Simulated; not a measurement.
Computed with an electronic-structure code, DFT PBE, scalar-relativistic, plane waves, PAW. Cutoff 420 eV, Γ-centred meshes of about 0.25 Å⁻¹ or finer for metals and 0.3 Å⁻¹ for insulators (2π included), Gaussian smearing. No spin polarisation.

Temperature and zero-point effects are left out.

Compare these two cells of TaH, each relaxed at this level.

1.

Space group Pnma (No. 62). a = 4.924 Å, b = 3.408 Å, c = 4.923 Å, α = 90.00°, β = 90.00°, γ = 90.00°
```json
{"atom": "Ta", "site": "4c", "symmetry": ".m.", "x": "0.7441", "y": "0.2500", "z": "0.4958"}
{"atom": "H", "site": "4c", "symmetry": ".m.", "x": "0.6164", "y": "0.2500", "z": "0.8702"}
```

2.

Space group I-4m2 (No. 119). a = 3.439 Å, b = 3.439 Å, c = 3.508 Å, α = 90.00°, β = 90.00°, γ = 90.00°
| atom | site | symmetry | x | y | z |
| --- | --- | --- | --- | --- | --- |
| Ta | 2a | -4m2 | 0.0000 | 0.0000 | 0.0000 |
| H | 2d | -4m2 | 0.5000 | 0.0000 | 0.2500 |

Problem. Which is lower in energy, and by how much?

Solution. Cell 2 is lower, by 22 meV/atom. Cell 1 has space group Pnma (No. 62), 10.3 Å³/atom and no gap on its mesh; cell 2 has space group I-4m2 (No. 119), 10.4 Å³/atom and no gap. In cell 1, Ta has 4 H at 1.94–1.95 Å, 8 Ta at 2.95–3.04 Å and 4 H at 3.05–3.16 Å; H has 4 Ta at 1.94–1.95 Å. In cell 2, around Ta lie 4 H at 1.93 Å and 8 Ta at 3.00 Å; around H lie 4 Ta at 1.93 Å. Both come from trial cells of a structure search.

For metals, differences of a few meV/atom aren't resolved. Spin–orbit coupling, which can matter for Ta, is left out. With hydrogen, zero-point motion can shift such differences by 10 meV/atom or more. With atoms moved at random, cell 1 and cell 2 came back.

Cost: of two of the runs behind this (PBE cell relaxation; inputs of 2 to 8 atoms), the shorter took 53 s of wall time and the longer 78 s, on one thread of AMD EPYC 7R43 (Zen 3). Launch command: `dft run input.yaml --threads 1 --pin off --max-ram 2560MiB --backend cpu --events-out ev --progress --plain --runs-dir out`. The hosts were shared, so the times are rough. The program was a development build.
